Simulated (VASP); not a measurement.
Crystal: ZrBF.

```xyz
3
Lattice="2.3456 -2.2093 0.0000 2.3456 2.2093 0.0000 -0.2447 0.0000 3.1655" Properties=species:S:1:pos:R:3 pbc="T T T"
Zr    1.8231    0.0000    1.7220
B     0.0000    0.0000    0.0000
F     2.6034    0.0000    1.1554
```

The cell was built by a generator and needn't be a form met in nature.

- Program: VASP 6.6.1
- Task: relaxation of the atoms
- Functional: PBEsol
- Potentials or basis: VASP PAW PBE potentials, release 64 (Zr_sv, B, F)
- Cutoff: 520 eV
- k mesh: 8 × 8 × 8
- Occupations: gaussian, width 0.05 eV
- Spin: no spin polarisation

At the start: pressure 495.8 GPa; volume 10.94 Å³/atom.

Q: Where does the relaxation end?

A: Over 46 steps the energy falls by 25638.9 meV/atom; space group Cm (No. 8, to 0.05 Å).

Step by step:
```csv
step,energy change (eV),largest force (eV/Å),pressure (GPa)
1,0.0000,296.7688,495.82
3,-66.1511,31.3956,141.27
5,-35.5458,161.1323,357.47
7,-64.8461,47.0007,163.18
9,-72.2419,11.2268,84.02
11,-74.5339,5.9008,64.38
13,-75.3919,1.5320,45.69
15,-75.5228,1.3373,45.22
17,-75.5238,1.8140,45.80
19,-75.6472,2.0164,47.07
21,-75.8065,2.2419,45.96
23,-75.9923,7.7858,43.40
25,-76.1139,4.3418,42.16
27,-76.7265,1.3287,37.18
29,-76.7356,1.4442,37.23
31,-76.7743,0.8636,36.61
33,-76.8177,0.7546,36.36
35,-76.8547,1.3469,34.68
37,-76.9000,0.6132,35.13
39,-76.9146,0.2087,34.71
41,-76.9165,0.0787,34.56
43,-76.9167,0.0255,34.59
45,-76.9167,0.0262,34.62
46,-76.9167,0.0032,34.62
```

Final structure:
```cif
data_structure
_symmetry_space_group_name_H-M 'P 1'
_symmetry_Int_Tables_number 1
_cell_length_a 3.2222
_cell_length_b 3.2222
_cell_length_c 3.1749
_cell_angle_alpha 93.216
_cell_angle_beta 93.216
_cell_angle_gamma 86.572
_cell_volume 32.81
loop_
_atom_site_label
_atom_site_type_symbol
_atom_site_fract_x
_atom_site_fract_y
_atom_site_fract_z
_atom_site_occupancy
Zr1 Zr 0.31407 0.31407 0.35332 1
B1 B 0.95639 0.95639 0.93229 1
F1 F 0.72054 0.72054 0.62339 1
```

Caveat: the pressure on the cell as given is tens of GPa; the PAW data sets were made with another functional, which shifts forces and pressure a little.

Timing: the PBEsol relaxation behind this (3 atoms in its input) took 35 min on one MPI rank of Intel Xeon Platinum 8488C (Sapphire Rapids). Launch command: `mpirun -np 1 vasp_std > vasp.out`. The host was shared, so the time is rough.
